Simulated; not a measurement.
A 6-atom cell of ZrTiO4 built on tetragonal HfO2, 6 atoms and 48 valence electrons in a cell of about 63 Å³, was run 10 times in a plane-wave code, each time on 4 threads of Arm Neoverse V2 (shared host). The times are single readings and vary with the host's load.

```tsv
run	k mesh	irreducible k	cutoff (eV)	plane waves	bands	SCF iterations	wall time	peak host memory (GiB)
relaxation, PBE	6×6×4	30	420	1277	30	73	?	?
relaxation, r2SCAN	6×6×4	30	500	1611	30	42	?	?
bands, PBE	8×8×6	60	420	1253	29	8	5.1 s	0.4
single point, r2SCAN	8×8×6	60	500	1611	29	9	8.9 s	0.52
single point, HSE06	4×4×4	18	420	1253	29	22	46 s	1.4
single point, PBE+SOC	8×8×6	60	420	1253	58	9	?	?
field response, r2SCAN	6×6×4	56	500	1611	30	15	56 s	1.2
relaxation, PBEsol	6×6×4	30	420	1221	30	60	?	?
Γ phonons, PBEsol	6×6×4	76	420	1221	30	15	69 s	0.95
single point, PBE0	4×4×4	18	420	1253	29	21	?	?
```

Question: What time and memory did the runs marked ? need?

Answer:
```csv
run,wall time,peak host memory (GiB)
"single point, PBE+SOC",26 s,0.92
"single point, PBE0",45 s,1.4
"relaxation, r2SCAN",21 s,0.49
"relaxation, PBE",14 s,0.38
"relaxation, PBEsol",13 s,0.38
```

Only the levels marked +SOC include spin-orbit coupling.
